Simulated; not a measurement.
## Twisted h-AlN/h-SiC alternating trilayer, 27.80° (78 atoms): support functions against a reference

Aim: test how closely localised support functions follow the reference on twisted h-AlN/h-SiC alternating trilayer, 27.80° (78 atoms), and at what cost. A setting counts as converged where the r.m.s. difference of forces stays under 1 % of the r.m.s. force.

Method: Kohn-Sham DFT, PBE+D3(BJ), PAW (set soft_2), plane waves.

## (1) The structure

The cell holds 78 atoms: 26 Al, 26 N, 13 Si and 13 C. Cell: a = 11.231 Å, b = 11.231 Å, c = 20.350 Å, α = 90.0°, β = 90.0°, γ = 120.0°. It derives from AlN and SiC. H-AlN (a = 3.13 Å) under h-SiC (a = 3.1 Å), alternating trilayer, commensurate cell of 13 unit cells a layer, twist 27.80 deg, both strained to the mean lattice constant; facing planes 3.16, 3.19 Å apart; 14 Å of vacuum; layers as built, displaced by a Gaussian of 0.01 Å. Regions: layer 1, 26 atoms (13 Al and 13 N); layer 2, 26 atoms (13 Si and 13 C); layer 3, 26 atoms (13 Al and 13 N). Vacuum lies along c.

As a file:

```xyz
78
Lattice="11.2313 0.0000 0.0000 -5.6156 9.7266 0.0000 0.0000 0.0000 20.3500" Properties=species:S:1:pos:R:3
Al    0.4214    1.7597    6.9947
N     1.7270    0.5260    6.9976
Al   -0.4341    4.7341    6.9998
N     0.8553    3.5066    6.9882
Al   -1.2936    7.7125    6.9833
N     0.0188    6.4843    6.9896
Al    3.4630    1.0093    7.0024
N    -0.8629    9.4879    7.0000
Al    2.5963    3.9773    6.9978
N     3.8897    2.7311    6.9882
Al    1.7089    6.9764    7.0130
N     3.0164    5.7417    6.9963
Al    6.4769    0.2574    7.0305
N     2.1674    8.7163    7.0126
Al    5.6319    3.2442    6.9945
N     6.9170    2.0073    6.9976
Al    4.7638    6.2256    7.0016
N     6.0292    5.0029    6.9939
Al    3.8927    9.2184    7.0041
N     5.1868    8.0008    7.0020
Al    8.6354    2.4909    7.0083
N     9.9534    1.2505    7.0030
Al    7.7790    5.4815    6.9882
N    -2.1515    4.2426    7.0100
Al   -4.3409    8.4643    6.9939
N    -3.0400    7.2275    6.9912
Si    7.7694    0.9899   10.1540
C     7.3230    2.7373   10.1669
Si    5.6168    3.2560   10.1569
C     5.1911    4.9632   10.1610
Si    4.7629    0.2325   10.1728
C     4.3032    1.9859   10.1551
Si    3.4502    5.4766   10.1616
C     3.0217    7.2338   10.1673
Si    2.6123    2.4852   10.1512
C     2.1466    4.2318   10.1443
Si   -3.8866    9.2200   10.1536
C     1.2909    1.2495   10.1520
Si    1.2924    7.7220   10.1671
C     0.8791    9.4716   10.1626
Si    0.4313    4.7189   10.1711
C     0.0087    6.4903   10.1420
Si   -0.4357    1.7492   10.1583
C    -0.8781    3.4979   10.1640
Si    4.3041    8.4653   10.1620
C     9.5048    0.5016   10.1553
Si   -1.7208    6.9918   10.1485
C    -2.1669    8.7130   10.1660
Si    8.6384    3.9826   10.1740
C    -3.0497    5.7446   10.1689
Si    6.4801    6.2223   10.1679
C     6.0537    7.9849   10.1518
Al    0.4380    1.7487   13.3423
N     1.7264    0.5032   13.3453
Al   -0.4361    4.7527   13.3773
N     0.8592    3.4831   13.3524
Al   -1.2892    7.7125   13.3378
N    -0.0013    6.4891   13.3429
Al    3.4445    1.0057   13.3797
N    -0.8607    9.4706   13.3634
Al    2.5964    3.9968   13.3516
N     3.8928    2.7372   13.3518
Al    1.7298    6.9774   13.3472
N     3.0254    5.7420   13.3455
Al    6.4757    0.2638   13.3305
N     2.1670    8.7368   13.3510
Al    5.6225    3.2370   13.3506
N     6.9060    1.9913   13.3622
Al    4.7699    6.2266   13.3392
N     6.0555    4.9783   13.3543
Al    3.8844    9.2267   13.3439
N     5.1870    7.9861   13.3404
Al    8.6401    2.4948   13.3455
N     9.9371    1.2419   13.3333
Al    7.7930    5.4962   13.3303
N    -2.1609    4.2371   13.3500
Al   -4.3184    8.4843   13.3468
N    -3.0131    7.2291   13.3368
```

Before any run, some limits are plain. Beside vacuum, support functions can miss their usual error bounds without a warning. Only the Γ point is sampled, in a cell whose shortest periodic width is 10 Å.

## (2) Plane-wave single point

The first run fixes the reference, at a cutoff of 420 eV.

File input.yaml:

```yaml
crystal:
  lattice:
    - [11.2313, 0.0, 0.0]
    - [-5.61565, 9.72659, 0.0]
    - [0.0, 0.0, 20.35]
  atoms:
    - { symbol: Al, position: [0.12798, 0.18092, 0.34372] }
    - { symbol: "N", position: [0.18081, 0.05408, 0.34386] }
    - { symbol: Al, position: [0.20471, 0.48672, 0.34397] }
    - { symbol: "N", position: [0.25641, 0.36052, 0.3434] }
    [... 68 atom lines left out ...]
    - { symbol: Al, position: [0.89753, 0.25649, 0.6558] }
    - { symbol: "N", position: [0.94861, 0.12768, 0.6552] }
    - { symbol: Al, position: [0.9764, 0.56507, 0.65505] }
    - { symbol: "N", position: [0.02541, 0.43562, 0.65602] }
    - { symbol: Al, position: [0.05164, 0.87228, 0.65586] }
    - { symbol: "N", position: [0.10334, 0.74323, 0.65537] }
kpoints:
  mp_grid: { grid: [1, 1, 1] }
hamiltonian:
  xc: pbe
  dispersion: d3bj
scf:
  occupations: { method: fixed }
output:
  forces: true
  populations: true
  dos:
    method: { smearing: { sigma: 0.1 } }
    de: 0.1
    projected:
      site_lists:
        Al: [Al]
        C: [C]
        "N": ["N"]
        Si: [Si]
        layer_1: [0, 1, 2, 3, 4, 5, 6, 7, 8, 9, 10, 11, 12, 13, 14, 15, 16, 17, 18, 19, 20, 21, 22, 23, 24, 25]
        layer_2: [26, 27, 28, 29, 30, 31, 32, 33, 34, 35, 36, 37, 38, 39, 40, 41, 42, 43, 44, 45, 46, 47, 48, 49, 50, 51]
        layer_3: [52, 53, 54, 55, 56, 57, 58, 59, 60, 61, 62, 63, 64, 65, 66, 67, 68, 69, 70, 71, 72, 73, 74, 75, 76, 77]
  eigenvalues: true
  write_density: true
  write_potential: true
  volumetric_format: npy
  elf: true
```

Launch:

```sh
$ dft run input.yaml --threads 4 --pin off --max-ram 8192MiB --backend cpu --events-out ev --progress --plain --runs-dir out
```

Log:

```text
Engine: dft, aarch64-unknown-linux-gnu
Pseudopotentials: kind: paw
Pseudopotential: Al, paw, valence charge 3, recommended cutoff 420 eV (normal), Al.paw
Pseudopotential: N, paw, valence charge 5, recommended cutoff 420 eV (normal), N.paw
Pseudopotential: Si, paw, valence charge 4, recommended cutoff 420 eV (normal), Si.paw
Pseudopotential: C, paw, valence charge 4, recommended cutoff 420 eV (normal), C.paw
[... 5 lines on functional and potentials left out ...]
Crystal: 78 atoms, lattice volume = 2223.080 Å³
Basis set: ecut = 420 eV, 43467 PW (Γ), exchange–correlation on 160×160×288 points (8 copies of the dense FFT grid, shifted against one another)
Bands: 234, of which v1, the nominal top of the filled ones, is band 156 counted from 1 (155 counted from 0)
Symmetry: 1 space group operations
Space group: P1 (ITA 1), of the structure as read, at distance tolerance 1.3e-4 Å
k-points: 1
[... 9 lines on functional and potentials left out ...]
Initial density: superposition of atomic densities (neutral atoms: chi_scale 0, normalization atom), corrected by the library's trained network
Initial wavefunctions: pseudopotential atomic-orbital guess
Functional: x = pbe(κ = 0.804, μ = 0.219515), c = pbe(β = 0.066725)
SCF iter   1: F=—  HF=-35536.198754 eV  |F-HF|=—  |Δ(HF+E_count)|=         —  Δρ=2.05e-3  dr2=2.30e-1  ethr=1.77e-3  ⟨swp⟩=6.0  Hψ=1014  notcnv=0  defer=74
preconditioner: auto → Resta (q_TF=auto, 1.967 Å⁻¹)  ε∞=2.7  [insulator: Δε(μ)=1.654 eV  Ē_g=10.716 eV  n_scr=312 (ndim 8)  ℏωp=13.9 eV  f_vac=0.487  ε∞_Penn≈2.7  vacuum switching on, ρ_ref=8.3e-3 e/Å³]
SCF iter   2: F=—  HF=-35536.181735 eV  |F-HF|=—  |Δ(HF+E_count)|=   1.70e-2  Δρ=1.13e-3  dr2=3.29e-2  ethr=7.37e-5  ⟨swp⟩=2.0  Hψ=320  notcnv=0  defer=76
SCF iter   3: F=—  HF=-35536.192518 eV  |F-HF|=—  |Δ(HF+E_count)|=   1.08e-2  Δρ=5.27e-4  dr2=7.23e-3  ethr=1.05e-5  ⟨swp⟩=2.0  Hψ=289  notcnv=0  defer=76
SCF iter   4: F=—  HF=-35536.193324 eV  |F-HF|=—  |Δ(HF+E_count)|=   8.06e-4  Δρ=1.97e-4  dr2=1.00e-3  ethr=2.32e-6  ⟨swp⟩=2.0  Hψ=321  notcnv=0  defer=76
SCF iter   5: F=—  HF=-35536.193409 eV  |F-HF|=—  |Δ(HF+E_count)|=   8.50e-5  Δρ=5.10e-5  dr2=5.24e-5  ethr=3.22e-7  ⟨swp⟩=2.0  Hψ=318  notcnv=0  defer=75
SCF iter   6: F=—  HF=-35536.194415 eV  |F-HF|=—  |Δ(HF+E_count)|=   1.01e-3  Δρ=3.26e-5  dr2=2.59e-5  ethr=1.68e-8  ⟨swp⟩=2.0  Hψ=319  notcnv=0  defer=72
SCF iter   7: F=—  HF=-35536.194417 eV  |F-HF|=—  |Δ(HF+E_count)|=   1.60e-6  Δρ=6.02e-6  dr2=8.46e-7  ethr=8.29e-9  ⟨swp⟩=2.0  Hψ=309  notcnv=0  defer=72
SCF iter   8: F=—  HF=-35536.194417 eV  |F-HF|=—  |Δ(HF+E_count)|=   7.05e-7  Δρ=2.31e-6  dr2=1.23e-7  ethr=2.71e-10  ⟨swp⟩=2.0  Hψ=319  notcnv=0  defer=72
SCF iter   9: F=-35536.194418 eV  HF=-35536.194418 eV  |F-HF|=2.76e-9  |Δ(HF+E_count)|=   5.02e-8  Δρ=8.55e-7  dr2=1.67e-8  ethr=3.21e-11  ⟨swp⟩=33.0  Hψ=3073  notcnv=0
SCF 1 converged in 9 iterations: F = -35536.194418 eV  dr2 = 1.67e-8
  greatest PAW one-centre occupation: 0.793 electrons in one spin orbital (limit 2), on the N atom at site 19 (counted from 0), in its partial waves of l = 0
WARN: The output density's exchange-correlation potential varies sharply where the density is thin. Do not read a vacuum level from v_tot or v_xc, or from such a field of the output density. On a cell that repeats whose density bears no net charge and no dipole along the vacuum's axis use v_es (v_loc + v_h of the components); [...]
SCF converged after 9 iterations
Free energy (F): -35536.194418 eV
Harris-Foulkes:  -35536.194418 eV  (|F-HF|=2.76e-9)
Internal energy: -35536.194418 eV  (E = F + TS)
E sigma→0 (E₀):  -35536.194418 eV
Fermi energy:    0.081366 eV
--- Per-component energies (eV) ---
  E_band       = -1721.625936
  E_kinetic    = 5780.151669
  E_local      = -92658.111781  (includes V_loc(G=0)·N_el)
  E_nonlocal   = 2141.259626
  E_hartree    = 43940.780723
  E_xc         = -3957.068447
  E_vxc        = -4141.660562  (∫ρ·V_xc dr)
  E_paw        = -23432.209093  (= ΣΔE_a)
  E_vpaw       = -724.847567  (= ΣTr[D̂ρ^β])
  E_aug_tail   = 0.002649  (compensation charges beyond the density's cutoff)
  E_ewald      = 32663.123029
  E_disp       = -14.122794  (pairwise vdW)
  E_smearing   = -0.000000  (= −TS)
  E_closure    = -0.000000  (closes the sum)
  Σ components = -35536.194418   (vs F -35536.194418, Δ=0.00e0)
--- Forces (eV/Å), atoms counted from 1 ---
  atom   1  Al     0.52797278     0.10735010     0.16247539
  atom   2  N      0.08288209    -1.02054365    -0.20338561
  atom   3  Al     0.15488530     0.36020988     0.01477501
  atom   4  N      0.25851493    -0.25752721    -0.20643408
  atom   5  Al    -0.14824825     0.53310236     0.07790410
  atom   6  N     -0.93878791    -0.29581551    -0.46037368
  atom   7  Al    -0.28889837    -0.48241421     0.02304073
  atom   8  N     -0.06178528    -0.44371080    -0.03177594
  atom   9  Al    -0.14359599     0.36004465     0.24625912
  atom  10  N      0.30921027     0.74751904    -0.25164758
  atom  11  Al     0.82969135     0.22107750    -0.04252874
  atom  12  N      0.39227381    -0.31164969    -0.00417703
  atom  13  Al     0.32953719    -0.31123344     0.16432601
  atom  14  N     -0.29159171     0.35748808    -0.18342198
[...]
atom  77  Al     0.20618375    -0.19204351    -0.21838560
  atom  78  N     -0.22879980     0.32255190     0.25546523
  max |Σ_I F_I| component: 7.41e-6 eV/Å
--- Band table (eV) ---
  k-point 0: bands = ["-14.4403", "-14.3222", "-13.7938", "-13.6694", [... 218 levels ...], "6.5174", "6.5214", "6.5797", "6.5882", "6.5968", "6.6021", "6.6418", "6.6553", "6.7171", "6.7747", "6.8078", "6.8911"]
--- Löwdin populations: 78 sites ---
  site symbol       q [e]
     0     Al      1.8559
     1      N      6.0680
     2     Al      1.8489
[...]
77      N      6.0858
  spilling = 0.010382 (of n_electrons = 312.000000)
```

Run time: 24 s. Hardware: 4 threads of Arm Neoverse V1, shared host; peak memory 2.1 GiB; 92 s of CPU time.

The program notes that the exchange-correlation potential is rough where the density is thin.

The run gave:

* free energy: -35536.1944 eV
* free energy per atom: -455.5922 eV/atom
* SCF cycles: 9
* r.m.s. force component: 0.3803 eV/Å
* longest force: 1.391 eV/Å
* Fermi energy: 0.08137 eV
* gap (highest filled to lowest empty level): 1.577 eV
* potential in mid-vacuum, over the Fermi level: 4.733 eV
* potential 4.5 Å over the upper face: 4.727 eV
* potential 4.5 Å under the lower face: 4.738 eV
* spilling of the projection: 0.01038

The r.m.s. force component of 0.38 eV/Å sets the scale for the differences below.

## (3) Support functions medium

With localised support functions most steps grow linearly with size, though the diagonalisation grows faster unless the density matrix is cut; this run measures error and cost at this size.

This step: Kohn-Sham DFT, PBE+D3(BJ), PAW (set soft_2), localised support functions (medium).

input.yaml, the sections that differ from step 2:

```yaml
scf:
  occupations: { method: fixed }
  eigensolver: { kind: { support_functions: { accuracy: medium } } }
  mixing: { beta: 0.4 }
  max_iter: 150
output:
  forces: true
  eigenvalues: true
# crystal, kpoints, hamiltonian: as in step 2
```

Log:

```text
Warning: scf.eigensolver.kind.support_functions: disabling space-group detection — the functions' gradient is summed over unrotated k-points, so no spatial operation reduces the k-mesh or symmetrises the density; time reversal is kept, so that k and −k are solved as one point where they differ and the mesh holds both, and exact exchange and, on two spinor components, a DFT+U term hold to it where the run has them: [...]
settings of this run that can trade accuracy for cost: scf.eigensolver.kind.support_functions [...]
[...]
Crystal: 78 atoms, lattice volume = 2223.080 Å³
Basis set: ecut = 420 eV, 43467 PW (Γ), exchange–correlation on 160×160×288 points (8 copies of the dense FFT grid, shifted against one another)
Bands: 188, of which v1, the nominal top of the filled ones, is band 156 counted from 1 (155 counted from 0)
Symmetry: 1 space group operations
k-points: 1
[...]
SCF iter   1: F=—  HF=-35611.621882 eV  |F-HF|=—  |Δ(HF+E_count)|=         —  Δρ=1.14e-1  dr2=3.84e2  ethr=1.00e-1
[...]
SCF iter  12: F=—  HF=-35536.394090 eV  |F-HF|=—  |Δ(HF+E_count)|=   5.52e-4  Δρ=2.46e-5  dr2=1.38e-5  ethr=3.40e-8  κ⁻¹=2.0e-6(r=7)
SCF iter  13: F=-35536.394520 eV  HF=-35536.394519 eV  |F-HF|=9.03e-7  |Δ(HF+E_count)|=   4.29e-4  Δρ=8.84e-6  dr2=1.46e-6  ethr=4.42e-9
SCF 1 converged in 13 iterations: F = -35536.398677 eV  dr2 = 1.46e-6
[...]
SCF converged after 13 iterations
Stability not checked: this state was not tested for a lower state beside it, because the mixer in use, unlike msr1, does not test its closes by its own steps (another_mixer; see scf.mixing.algorithm and scf.lower_state_search)
Free energy (F): -35536.398677 eV
[...]
Internal energy: -35536.398677 eV  (E = F + TS)
E sigma→0 (E₀):  -35536.398677 eV
Fermi energy:    0.081510 eV
[...]
Σ components = -35536.398677   (vs F -35536.398677, Δ=0.00e0)
--- Forces (eV/Å), atoms counted from 1 ---
  atom   1  Al     0.52819842     0.10719136     0.16271118
  atom   2  N      0.08298050    -1.02052365    -0.20355363
  atom   3  Al     0.15484610     0.36017171     0.01523144
  atom   4  N      0.25851919    -0.25760565    -0.20705226
[...]
atom  78  N     -0.22871404     0.32278431     0.25611275
  max |Σ_I F_I| component: 2.79e-3 eV/Å
--- Band table (eV) ---
[...]
```

The job ended after 1.8 min (4 threads; peak memory 4 GiB; 7.1 min of CPU time).

The program notes that the band table was not solved further than the SCF left it and it switched symmetry off.

Keys that differ from the reference: support_functions.accuracy = "medium", scf.max_iter = 150 and scf.mixing.beta = 0.4.

Forces differ from the reference by 0.24 meV/Å r.m.s., 0.064 % of their size, well within a tolerance of 1 %; the energy by -2.6 meV/atom. It took roughly 4.6 times the reference's time (one timing each, with unlike analyses asked), in 13 cycles against 9.

## (4) Support functions low

With localised support functions most steps grow linearly with size, though the diagonalisation grows faster unless the density matrix is cut; this run measures error and cost at this size.

This step: Kohn-Sham DFT, PBE+D3(BJ), PAW (set soft_2), localised support functions (low).

input.yaml, the sections that differ from step 3:

```yaml
scf:
  occupations: { method: fixed }
  eigensolver: { kind: { support_functions: { accuracy: low } } }
  mixing: { beta: 0.4 }
  max_iter: 150
# crystal, kpoints, hamiltonian, output: as in step 3
```

Log:

```text
[...]
Crystal: 78 atoms, lattice volume = 2223.080 Å³
Basis set: ecut = 420 eV, 43467 PW (Γ), exchange–correlation on 160×160×288 points (8 copies of the dense FFT grid, shifted against one another)
Bands: 188, of which v1, the nominal top of the filled ones, is band 156 counted from 1 (155 counted from 0)
Symmetry: 1 space group operations
k-points: 1
[...]
SCF iter   1: F=—  HF=-35611.622908 eV  |F-HF|=—  |Δ(HF+E_count)|=         —  Δρ=1.14e-1  dr2=3.84e2  ethr=1.00e-1
[...]
SCF iter  11: F=—  HF=-35536.392944 eV  |F-HF|=—  |Δ(HF+E_count)|=   9.18e-4  Δρ=6.09e-5  dr2=1.07e-4  ethr=7.23e-8  κ⁻¹=5.3e-7(r=7)
SCF iter  12: F=-35536.393548 eV  HF=-35536.393541 eV  |F-HF|=6.07e-6  |Δ(HF+E_count)|=   5.98e-4  Δρ=2.49e-5  dr2=1.43e-5  ethr=3.42e-8
SCF 1 converged in 12 iterations: F = -35536.398673 eV  dr2 = 1.43e-5
[...]
SCF converged after 12 iterations
[...]
Free energy (F): -35536.398673 eV
[...]
Internal energy: -35536.398673 eV  (E = F + TS)
E sigma→0 (E₀):  -35536.398673 eV
Fermi energy:    0.081925 eV
[...]
Σ components = -35536.398673   (vs F -35536.398673, Δ=0.00e0)
--- Forces (eV/Å), atoms counted from 1 ---
  atom   1  Al     0.52832475     0.10718928     0.16300271
  atom   2  N      0.08300356    -1.02066367    -0.20406425
  atom   3  Al     0.15481351     0.36013688     0.01564591
  atom   4  N      0.25858173    -0.25754887    -0.20761137
[...]
atom  78  N     -0.22872980     0.32273439     0.25668285
  max |Σ_I F_I| component: 2.39e-3 eV/Å
--- Band table (eV) ---
[...]
```

Elapsed: 99 s, on 4 threads; peak memory 3.8 GiB; 6.4 min of CPU time.

Keys that differ from the reference: support_functions.accuracy = "low", scf.max_iter = 150 and scf.mixing.beta = 0.4.

Forces differ from the reference by 0.43 meV/Å r.m.s., 0.11 % of their size, well within a tolerance of 1 %; the energy by -2.6 meV/atom. It took roughly 4.1 times the reference's time (one timing each, with unlike analyses asked), in 12 cycles against 9.

## (5) Support functions high

The cell is solved in localised support functions.

This step: Kohn-Sham DFT, PBE+D3(BJ), PAW (set soft_2), localised support functions (high).

input.yaml, the sections that differ from step 4:

```yaml
scf:
  occupations: { method: fixed }
  eigensolver: { kind: { support_functions: { accuracy: high } } }
  mixing: { beta: 0.4 }
  max_iter: 150
# crystal, kpoints, hamiltonian, output: as in step 4
```

Log:

```text
[...]
Crystal: 78 atoms, lattice volume = 2223.080 Å³
Basis set: ecut = 420 eV, 43467 PW (Γ), exchange–correlation on 180×180×300 points (8 copies of the dense FFT grid, shifted against one another)
Bands: 188, of which v1, the nominal top of the filled ones, is band 156 counted from 1 (155 counted from 0)
Symmetry: 1 space group operations
k-points: 1
[...]
SCF iter   1: F=—  HF=-35612.790548 eV  |F-HF|=—  |Δ(HF+E_count)|=         —  Δρ=1.14e-1  dr2=3.84e2  ethr=1.00e-1
[...]
SCF iter  16: F=—  HF=-35536.392027 eV  |F-HF|=—  |Δ(HF+E_count)|=   5.68e-5  Δρ=7.38e-7  dr2=1.59e-8  ethr=2.71e-11  κ⁻¹=4.4e-7(r=7)
SCF iter  17: F=-35536.392042 eV  HF=-35536.392042 eV  |F-HF|=7.28e-10  |Δ(HF+E_count)|=   1.49e-5  Δρ=3.58e-7  dr2=4.52e-9  ethr=5.11e-12
SCF 1 converged in 17 iterations: F = -35536.392375 eV  dr2 = 4.52e-9
[...]
SCF converged after 17 iterations
[...]
Free energy (F): -35536.392375 eV
[...]
Internal energy: -35536.392375 eV  (E = F + TS)
E sigma→0 (E₀):  -35536.392375 eV
Fermi energy:    0.081237 eV
[...]
Σ components = -35536.392375   (vs F -35536.392375, Δ=0.00e0)
--- Forces (eV/Å), atoms counted from 1 ---
  atom   1  Al     0.52814385     0.10736814     0.16237779
  atom   2  N      0.08293437    -1.02079179    -0.20338632
  atom   3  Al     0.15489610     0.36035148     0.01476754
  atom   4  N      0.25863112    -0.25773657    -0.20698097
[...]
atom  78  N     -0.22900162     0.32279422     0.25611698
  max |Σ_I F_I| component: 6.74e-5 eV/Å
--- Band table (eV) ---
[...]
```

It took 8 min on 4 threads; peak memory 7.2 GiB.

Keys that differ from the reference: support_functions.accuracy = "high", scf.max_iter = 150 and scf.mixing.beta = 0.4.

Forces differ from the reference by 0.18 meV/Å r.m.s., 0.049 % of their size, well within a tolerance of 1 %; the energy by -2.5 meV/atom. It took roughly 20 times the reference's time (one timing each, with unlike analyses asked), in 17 cycles against 9.

(Continued in part 2 of 3.)

[Long decimals in the printed logs are rounded to 6 places.]

[Logs are printed without paths, hosts, clocks, repeated set-up lines and the standing remarks that a program may print on its own settings, such as how far it seeks lower states.]

[Hosts, paths, dates, database ids (printed as entryN), source tags and the programs' standing remarks are cut or masked in the printed files.]
